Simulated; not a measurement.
Structure relaxation of Re

Method: DFT PBEsol, scalar-relativistic, plane waves, PAW. Cutoff 420 eV, Γ-centred k mesh, Gaussian smearing, no spin polarisation in the final step.

Re was placed on the alpha-mercury structure type (R-3m, No. 166), at a guessed volume.

```yaml
crystal:
  lattice:
    - [1.47139, 0.84951, 1.90005]
    - [-1.47139, 0.84951, 1.90005]
    - [0.00000, -1.69901, 1.90005]
  atoms:
    - { symbol: Re, position: [0.00000, 0.00000, 0.00000] }
```

Steps on the 9×9×9 mesh (1 atom). 10 of 10 steps are shown, and the free energy counts from the last. Trial steps that were taken back and renewals of the plane-wave basis can be among the rows.

```csv
step,ΔF (meV/atom),V (Å³/atom),P (GPa)
1,556.4,14.25,28.34
2,349.6,14.99,1.95
3,152.5,14.75,1.41
4,27.0,14.48,4.63
5,18.0,14.45,4.10
6,9.2,14.63,-0.71
7,8.8,14.61,-0.13
8,0.4,14.61,0.80
9,0.0,14.65,-0.04
10,0.0,14.65,-0.04
```

A final relaxation ran on a 24×24×24 mesh. The relaxed crystal, Fm-3m (No. 225):

```
Re
1.0
     0.00000    1.94016    1.94016
     1.94016    0.00000    1.94016
     1.94016    1.94016    0.00000
Re
1
Direct
  0.00000 0.00000 0.00000
```

```yaml
Volume_per_atom: 14.61 Å³
Density: 21.17 g/cm³
Energy_over_the_standard_structure: 0.07 eV/atom
Gap_on_the_24×24×24_mesh: 0 eV (a metal)
```

Energies count from the standard state of Re at the same level.

The final run used a 24×24×24 mesh on its 1-atom cell and 0.10 eV smearing. The k mesh leaves about 4 meV/atom of noise in metals. Spin–orbit coupling is left out.

A structure relaxed within its symmetry needn't be a true minimum.

Timing: 4 timed runs behind this took 0.59 to 9.2 s of wall time each, on one thread (processor not recorded). Of these: PBEsol single point, 0.59 s; PBEsol cell relaxation (2 runs), 5.6 to 9.2 s each. This isn't a like-for-like benchmark. The program was a development build.
